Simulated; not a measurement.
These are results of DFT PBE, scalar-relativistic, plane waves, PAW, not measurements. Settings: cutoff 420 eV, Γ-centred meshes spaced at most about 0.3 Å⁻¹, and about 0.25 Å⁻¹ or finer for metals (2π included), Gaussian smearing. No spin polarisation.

All energies are static (0 K, no zero-point motion).

Two relaxed structures of GaTe3S:

A. Space group P4mm (No. 99), tetragonal, a = 5.337 Å, c = 6.012 Å. Ga is surrounded by 1 Te at 2.62 Å and 4 Te at 2.92 Å; Te on a site of symmetry 2mm has 2 S at 2.71 Å and 2 Ga at 2.92 Å; around Te on a site of symmetry 4mm lies 1 Ga at 2.62 Å; around S lie 4 Te at 2.71 Å.

B. Space group Pmmm (No. 47), orthorhombic, a = 3.748 Å, b = 4.587 Å, c = 7.714 Å. Around Ga lie 2 S at 2.29 Å and 4 Te at 2.93 Å; Te on a site of symmetry mmm has 8 Te at 3.37 Å, 2 Te at 3.75 Å and 2 S at 3.86 Å; Te on a site of symmetry mm2 is surrounded by 2 Ga at 2.93 Å, 5 Te at 3.21–3.37 Å, 4 S at 3.72 Å and 2 Te at 3.75 Å; S is surrounded by 2 Ga at 2.29 Å, 10 Te at 3.72–3.86 Å and 2 S at 3.75 Å.

Question: Which would you expect to be lower, and how large is the difference?

Answer: A is lower, by 79 meV/atom. A has space group P4mm (No. 99), 34.2 Å³/atom and no gap on its mesh; B has space group Pmmm (No. 47), 26.5 Å³/atom and no gap. Counting Ga or Te atoms around S (for each partner element, those within 1.25 times its shortest distance or 1.15 times the sum of covalent radii, where it is the nearest in units of that sum or under 1.3), A has S 4 and B has S 2. The lower one is the more open, so pressure narrows the difference. Even the lower one lies +0.14 eV/atom against the reference forms of the elements (uncorrected), so neither is stable at this level. Both come from invented guesses.

Spin–orbit coupling, which can matter for Te, is left out. In P4mm, Pmmm an odd number of electrons in the primitive cell allows no gap without spin; a larger cell or a magnetic state could open one. Cells relaxed within their symmetry can be saddle points.
